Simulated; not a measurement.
**Equation of state of yttrium, omega (AlB2-type)**

Method: DFT, PBEsol, plane waves (420 eV) with PAW, scalar-relativistic. The PAW files were generated under PBE, with cores re-solved for the functional.

The cell is scaled uniformly from the relaxed one, with fractional coordinates and shape fixed. Energies are extrapolated to zero smearing, pressures are those at the given smearing. Magnetic state: spin not included.

```csv
V (Å³/atom),E − E₀ (meV/atom),P (GPa)
27.219,63.7,6.41
28.457,25.8,3.91
29.694,5.5,1.80
30.931,0.1,0.00
32.168,7.3,-1.52
33.405,25.3,-2.82
34.643,52.5,-3.92
```

Q: Fit a third-order Birch-Murnaghan equation.

A: V₀ = 30.81 Å³/atom, B₀ = 41 GPa, B₀′ = 3.0.

Time and hardware: 7 timed runs behind this (PBEsol equation of state) took 2 to 3.6 s of wall time each (median 2.3 s), on 2 threads of Arm Neoverse V2. Shared hosts; development build.
